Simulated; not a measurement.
Theory: DFT PBE, scalar-relativistic, plane waves, PAW. All cells share a 420 eV cutoff and Γ-centred k meshes spaced at most about 0.3 Å⁻¹ (2π included). No spin polarisation.

Each guess is relaxed in cell and atoms at zero pressure, on a coarse mesh first where it starts far from rest and then on a converged one. The steps can't lower the symmetry of the start, but it can rise. Energies are static (0 K, no zero-point motion).

Two unrelaxed guesses for ScAl3N4:

A.

```yaml
crystal:
  lattice:
    - [4.73934, 0.00000, 0.00000]
    - [0.00000, 4.73934, 0.00000]
    - [0.00000, 0.00000, 4.73934]
  atoms:
    - { symbol: Sc, position: [0.50000, 0.50000, 0.50000] }
    - { symbol: Al, position: [0.50000, 0.00000, 0.00000] }
    - { symbol: Al, position: [0.00000, 0.00000, 0.50000] }
    - { symbol: Al, position: [0.00000, 0.50000, 0.00000] }
    - { symbol: N, position: [0.75000, 0.25000, 0.75000] }
    - { symbol: N, position: [0.75000, 0.75000, 0.25000] }
    - { symbol: N, position: [0.25000, 0.25000, 0.25000] }
    - { symbol: N, position: [0.25000, 0.75000, 0.75000] }
```

B.

```yaml
crystal:
  lattice:
    - [-2.36967, 2.36967, 4.73934]
    - [2.36967, -2.36967, 4.73934]
    - [2.36967, 2.36967, -4.73934]
  atoms:
    - { symbol: Sc, position: [0.00000, 0.00000, 0.00000] }
    - { symbol: Al, position: [0.50000, 0.50000, 0.00000] }
    - { symbol: Al, position: [0.75000, 0.25000, 0.50000] }
    - { symbol: Al, position: [0.25000, 0.75000, 0.50000] }
    - { symbol: N, position: [0.75000, 0.75000, 0.00000] }
    - { symbol: N, position: [0.25000, 0.25000, 0.00000] }
    - { symbol: N, position: [0.50000, 0.00000, 0.50000] }
    - { symbol: N, position: [0.00000, 0.50000, 0.50000] }
```

Question: Do they relax into the same structure? If not, which is lower?

Answer: No. A ends lower, by 76 meV/atom. A: P-43m at 13.3 Å³/atom → P-43m at 11.6 Å³/atom; B: I4/mmm at 13.3 Å³/atom → I4/mmm at 9.3 Å³/atom. Counting N atoms around Al and Sc (those within 1.25 times the shortest such distance or 1.15 times the sum of covalent radii, 1.27 where that leaves under three), the end of A has Sc 4, Al 4 and the end of B has Sc 6, Al 6. End of A. Conventional cell: a = 4.529 Å. Sc has 4 N at 2.06 Å; around Al lie 4 N at 1.93 Å; N has 3 Al at 1.93 Å and 1 Sc at 2.06 Å. End of B. Conventional cell: a = 4.254 Å, c = 8.258 Å. Around Sc lie 6 N at 2.13–2.17 Å and 12 Al at 2.96–3.01 Å; around Al on a site of symmetry 4/mmm lie 2 N at 1.96 Å, 4 N at 2.13 Å, 8 Al at 2.96 Å and 4 Sc at 3.01 Å; N on a site of symmetry 4mm has 1 Al at 1.96 Å, 4 Al at 2.13 Å and 1 Sc at 2.17 Å; 2 more sites not described.

Ends held by symmetry can be saddle points. Neither end is the lowest form computed: that has Sc and Al ordered on wurtzite sites, space group Pmn2_1 (No. 31) and lies 72 meV/atom below the better end. Some candidate types were left out of the draw beforehand, so a known form may be missing.
